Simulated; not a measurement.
# Hf5C3: a first pass over candidate cells

Method: DFT PBE, scalar-relativistic, plane waves, PAW. The screen uses 420 eV, coarse Γ-centred meshes (up to 0.6 Å⁻¹ on the start cell), Gaussian smearing of 0.2 eV, tolerances of 0.08 eV/Å and 0.8 GPa and 16 steps at most, with the symmetry of each start kept. No spin polarisation. Energies are free energies per atom, good to about 0.1 eV/atom between metallic cells, end volumes are rough, and groups of ends are read at 0.1 Å.

The candidates are structure types from databases with the species swapped, cells proposed by chemical analogy and random cells on Wyckoff sites, with guessed sizes.

```tsv
#	made from	sites	V start (Å³/atom)
1	random sites (I-43m)	Hf 2a, 8c; C 6b	16.4
2	random sites (Pm-3m)	Hf 1a, 3c, 1b; C 3d	19.3
3	Zn5Pd3 cell (P4/mmm)	Hf 2g, 2g, 1c; C 2h, 1d	16.3
4	Fe5Co3 cell (Im-3m)	Hf 2a, 8c; C 6b	16.5
5	proposed by analogy (R-3m)	Hf 6c, 6c, 3a; C 6c, 3b	16.3
6	random sites (F-43m)	Hf 4a, 16e; C 4d, 4c, 4b	17.4
7	proposed by analogy (R-3m)	Hf 6c, 3a, 6c; C 3b, 6c	16.3
8	proposed by analogy (P6_3/mcm)	Hf 4d, 6g; C 6g	16.3
9	random sites (Pm-3m)	Hf 3d, 1a, 1b; C 3c	18.6
10	Ti3Pd5 cell (P4/mmm)	Hf 2g, 1a, 2h; C 2h, 1b	17.8
11	random sites (P6/mmm)	Hf 4h, 1a; C 2c, 1b	16.6
12	proposed by analogy (I4/mcm)	Hf 4c, 16l; C 8h, 4a	16.3
13	Ti3Al5 cell (P4/mmm)	Hf 4i, 1a; C 1b, 1c, 1d	17.8
14	Ti3Al5 cell (Pmmm)	Hf 1c, 1a, 1f, 2s; C 2r, 1h	17.9
15	Al3Ni5 cell (Cmmm)	Hf 2a, 4e, 4h; C 2b, 4j	15.9
16	random sites (P6/mmm)	Hf 4h, 1b; C 2e, 1a	20.2
17	proposed by analogy (C2/m)	Hf 4i, 4i, 2b; C 4i, 2a	16.3
```

Question: Rank the ends, and say which starts fall together.

Answer: The lowest end has space group R-3m (No. 166) and 15.6 Å³/atom; only candidate 7 reaches it. The lowest start before relaxing, candidate 7, is that one. 2 other ends lie within 0.1 eV/atom of it, so the top isn't resolved yet.

```csv
#,E start (eV/atom),E end (eV/atom),end group,V end (Å³/atom),finished,same end as
7,0.08,0.00,R-3m,15.6,yes,-
17,0.10,0.03,C2/m,15.6,yes,-
5,0.09,0.04,R-3m,15.4,yes,-
12,0.92,0.64,I4/mcm,14.2,yes,-
8,0.96,0.66,P6_3/mcm,14.2,yes,-
15,1.48,0.93,Cmmm,15.4,yes,-
3,1.58,0.96,P4/mmm,15.3,yes,-
10,1.69,0.98,P4/mmm,14.7,yes,-
14,1.97,1.14,Pmmm,15.3,yes,-
13,2.07,1.31,P4/mmm,14.7,yes,-
9,1.56,1.39,Pm-3m,15.7,yes,-
2,1.63,1.39,Pm-3m,15.8,yes,9
16,2.81,1.43,P6/mmm,17.6,yes,-
1,1.69,1.50,Im-3m,14.6,yes,-
4,1.60,1.50,Im-3m,14.6,yes,1
11,2.20,2.00,P6/mmm,16.8,yes,-
6,3.66,2.39,F-43m,25.3,yes,-
```

Energies count from the lowest end; groups are read at 0.1 Å. Ends are matched loosely, so a merged end can be a slightly distorted copy, and ends listed apart can be strained forms of one structure.

These runs have no spin–orbit coupling, which can matter for Hf. The runs shown took about 17 CPU minutes on Intel(R) Xeon(R) 6975P-C (Granite Rapids), a shared host. Some candidate types were left out of the draw beforehand, so a known form may be missing.
